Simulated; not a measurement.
**YAs: a single-point run**

The task is a single-point run on YAs. The structure is shown as the input types it.

Program: an electronic-structure code. Level of theory: density functional or hybrid calculation with the settings of its input, plane waves. These are calculated values, not measurements.

2 further runs of the same task are left out: 2 that didn't finish.

### Step 1. The structure to begin with

It takes space group Fm-3m (No. 225, cubic). Conventional cell: a = 5.826 Å, b = 5.826 Å, c = 5.826 Å, α = 90.00°, β = 90.00°, γ = 90.00°. Y (site symmetry m-3m) is surrounded by 6 As at 2.91 Å. As (site symmetry m-3m) has 6 Y at 2.91 Å as nearest neighbours.

As a file:

```cif
data_structure
_symmetry_space_group_name_H-M 'Fm-3m'
_symmetry_Int_Tables_number 225
_cell_length_a 5.8256
_cell_length_b 5.8256
_cell_length_c 5.8256
_cell_angle_alpha 90.000
_cell_angle_beta 90.000
_cell_angle_gamma 90.000
_cell_volume 197.71
loop_
_atom_site_label
_atom_site_type_symbol
_atom_site_symmetry_multiplicity
_atom_site_Wyckoff_symbol
_atom_site_fract_x
_atom_site_fract_y
_atom_site_fract_z
_atom_site_occupancy
Y1 Y 4 a 0.00000 0.00000 0.00000 1
As1 As 4 b 0.50000 0.00000 0.00000 1
```

### Step 2. Running it

File input.yaml:

```yaml
crystal:
  lattice:
    - [0.0, 2.9128000809, 2.9128000809]
    - [2.9128000809, 0.0, 2.9128000809]
    - [2.9128000809, 2.9128000809, 0.0]
  atoms:
    - { symbol: "Y", position: [0.0, 0.0, 0.0] }
    - { symbol: As, position: [0.5, 0.5, 0.5] }
kpoints:
  mp_grid: { grid: [6, 6, 6] }
hamiltonian:
  xc: r2scan
scf:
  occupations: { method: methfessel_paxton, width: 1.5 }
  n_extra_bands: 4
output:
  forces: true
  stress: true
  eigenvalues: true
```

Run with:

```console
> dft run input.yaml --threads 4 --pin off --max-ram 3686MiB --backend cpu --events-out ev --progress --plain --runs-dir out
```

**Question.** How will this run end, and is anything wrong with its input?

The run converged and reported no error. That alone doesn't make the input a sound one.

In the input, scf.occupations.width is 1.5. Occupations are smeared over electronvolts, wider than many features of the bands.

The test: set scf.occupations.width to 0.2.

Two timed runs behind this (inputs of 2 atoms) needed 1.1 s of wall time each, on 4 threads of Arm Neoverse V2. The hosts were shared, so the times are rough. The program was a development build.
